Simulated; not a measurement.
# GeCl₂: stable or not

The structure comes from a generated guess, relaxed at this level; another structure or a mixture of phases may lie lower.

These are results of DFT PBE+D3(BJ), scalar-relativistic, plane waves, PAW, not measurements. The final run on the 6-atom cell used 420 eV, a Γ-centred 6×6×2 mesh, 0.02 eV smearing and no spin polarisation.

Space group P-3m1 (No. 164). a = 3.888 Å, b = 3.888 Å, c = 12.578 Å, α = 90.00°, β = 90.00°, γ = 120.00°
```json
{"atom": "Ge", "site": "2d", "symmetry": "3m.", "x": "0.6667", "y": "0.3333", "z": "0.7624"}
{"atom": "Cl", "site": "2d", "symmetry": "3m.", "x": "0.3333", "y": "0.6667", "z": "0.8804"}
{"atom": "Cl", "site": "2c", "symmetry": "3m.", "x": "0.0000", "y": "0.0000", "z": "0.6441"}
```

The zero of energy is the elements' standard structures at the same level (Cl₂ as a molecule); no fitted shifts are applied.

Task: These tests were run: energy against the elements; phonons on a 2×2×1 q mesh. What do they show?

Result:

| test | result |
| --- | --- |
| energy against the elements | −0.882 eV/atom |
| phonons on a 2×2×1 q mesh | imaginary modes down to 69i cm⁻¹ |

It fails one test: phonons on a 2×2×1 q mesh. So it isn't even a local minimum.

The run for the phonons used a 6×6×2 k mesh.

Wall times, where recorded: PBE+D3(BJ) single point (6 atoms), 4.8 s; PBE+D3(BJ) cell relaxation (2 runs, 6 atoms), 17 to 41 s each; PBE+D3(BJ) phonon run, 6.1 min. They ran on one thread of Intel Xeon at 2.7 GHz. Each time covers all that its run computed. The hosts were shared, so the times are rough. The program was a development build.
